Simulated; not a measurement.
An input:

```yaml
crystal:
  lattice:
    - [2.2195219663, 0.0, 0.0]
    - [0.0, 2.2195219663, 0.0]
    - [0.0, 0.0, 2.2195219663]
  atoms:
    - { symbol: Be, position: [0.0, 0.0, 0.0] }
hamiltonian:
  xc: blyp
  pseudopotentials:
    kind: paw
    paw:
      Be: "pseudopotentials/Be.paw"
basis:
  ecutwfc: 420
  fft_grid_basis: typed
kpoints:
  mp_grid: { grid: [16, 16, 16], shift: [0, 0, 0] }
magnetization:
  spin_polarized: false
scf:
  occupations: { method: fermi_dirac, width: 0.1 }
  lower_state_search: "off"
output:
  stress: true
  write_density: true
  write_potential: true
  elf: true
  volumetric_format: npy
```

and its output:

```
Engine: dft, aarch64-unknown-linux-gnu
Pseudopotentials: kind: paw
Pseudopotential: Be, paw, valence charge 2, recommended cutoff 420 eV (normal) 
Functional definition: BLYP
  parameter beta = 0.0042
  parameter a = 0.04918
  parameter b = 0.132
  parameter c = 0.2533
  parameter d = 0.349
  exchange = b88_x(beta = beta)
  correlation = lyp_c(a = a, b = b, c = c, d = d)
Crystal: 1 atoms, lattice volume = 10.934 Å³
Basis set: ecut = 420 eV, 203 PW (Γ), exchange–correlation on 30×30×30 points (8 copies of the dense FFT grid, shifted against one another)
Bands: 5, of which v1, the nominal top of the filled ones, is band 1 counted from 1 (0 counted from 0)
Symmetry: 48 space group operations
Space group: Pm-3m (ITA 221), of the structure as read, at distance tolerance 2.2e-5 Å
k-points: 165 of 4096
Non-local potential: Be, projectors of the file, l = 0: 2, l = 1: 2, l = 2: 1
PAW form: soft (Blöchl's): semilocal exchange-correlation on the pseudo side does not see the compensation charge
PAW frozen core: Be, regenerated for the run's functional, and the local potential with it (the file was generated under x = pbe(κ = 0.804, μ = 0.2195149727645171), c = pbe(β = 0.06672455060314922))
PAW one-centre angular grid: Be, 110 points (default); XC on 64 Gauss nodes
Initial density: superposition of atomic densities (neutral atoms: chi_scale 0, normalization atom), corrected by the library's trained network
Initial wavefunctions: pseudopotential atomic-orbital guess
Functional: x = b88, c = lyp
SCF iter   1: F=—  HF=-91.925778 eV  |F-HF|=—  |Δ(HF+E_count)|=         —  Δρ=4.92e-3  dr2=2.89e-3  ethr=1.77e-3  ⟨swp⟩=5.1  Hψ=8124  notcnv=0
SCF iter   2: F=—  HF=-91.925802 eV  |F-HF|=—  |Δ(HF+E_count)|=   2.45e-5  Δρ=2.47e-3  dr2=7.23e-4  ethr=1.45e-4  ⟨swp⟩=1.0  Hψ=2145  notcnv=0
SCF iter   3: F=—  HF=-91.925873 eV  |F-HF|=—  |Δ(HF+E_count)|=   7.09e-5  Δρ=9.02e-5  dr2=5.07e-7  ethr=3.62e-5  ⟨swp⟩=1.8  Hψ=1235  notcnv=0
SCF iter   4: F=—  HF=-91.925874 eV  |F-HF|=—  |Δ(HF+E_count)|=   1.23e-6  Δρ=1.03e-5  dr2=6.72e-9  ethr=2.53e-8  ⟨swp⟩=1.8  Hψ=1244  notcnv=0
iter 5 did not close the SCF: its close was put off for the readings that it lacked (scf_convergence_deferred on its scf_iter line)
SCF iter   5: F=-91.925874 eV  HF=-91.925874 eV  |F-HF|=1.59e-11  |Δ(HF+E_count)|=   1.51e-8  Δρ=2.52e-7  dr2=1.74e-12  ethr=3.36e-10  ⟨swp⟩=1.8  Hψ=1246  notcnv=0
SCF iter   6: F=-91.925874 eV  HF=-91.925874 eV  |F-HF|=1.85e-13  |Δ(HF+E_count)|=  1.97e-11  Δρ=2.74e-8  dr2=3.12e-14  ethr=1.00e-12  ⟨swp⟩=2.7  Hψ=2770  notcnv=0
SCF 1 converged in 6 iterations: F = -91.925874 eV  dr2 = 3.12e-14
SCF converged after 6 iterations
Free energy (F): -91.925874 eV
Harris-Foulkes:  -91.925874 eV  (|F-HF|=1.85e-13)
Internal energy: -91.912998 eV  (E = F + TS)
E sigma→0 (E₀):  -91.919436 eV
Entropy (-TS):   -0.012876 eV (-12.876 meV/atom)
Fermi energy:    5.465397 eV
--- Per-component energies (eV) ---
  E_band       = 3.591941
  E_kinetic    = 17.672826
  E_local      = -0.170157  (includes V_loc(G=0)·N_el)
  E_nonlocal   = 5.480928
  E_hartree    = 0.108413
  E_xc         = -17.568522
  E_vxc        = -17.958839  (∫ρ·V_xc dr)
  E_paw        = -60.621206  (= ΣΔE_a)
  E_vpaw       = -1.649641  (= ΣTr[D̂ρ^β])
  E_aug_tail   = -0.000001  (compensation charges beyond the density's cutoff)
  E_ewald      = -36.815205
  E_core_change = -0.000075  (= ΣΔE_core)
  E_smearing   = -0.012876  (= −TS)
  E_closure    = 0.000000  (closes the sum)
  Σ components = -91.925874   (vs F -91.925874, Δ=0.00e0)
--- Stress (GPa, compression-positive) ---
       -2.381389       0.000000       0.000000
        0.000000      -2.381389       0.000000
       -0.000000       0.000000      -2.381389
  P = ⅓ Tr σ = -2.3814 GPa (-23.814 kbar)
--- Band table (eV; the first three rows and the last of 165) ---
  k-point 0: bands = ["-3.6918", "18.2367", "18.2367", "18.2367", "24.0885"]
  k-point 1: bands = ["-3.5987", "17.0348", "18.3255", "18.3255", "24.2011"]
  k-point 2: bands = ["-3.3195", "14.7745", "18.5889", "18.5889", "24.5380"]
  k-point 164: bands = ["10.4413", "10.4413", "10.4413", "18.6053", "18.6053"]
```

The BLYP equation of state behind this needed 0.72 s (wall time) on 2 threads (processor not recorded). The program was a development build.
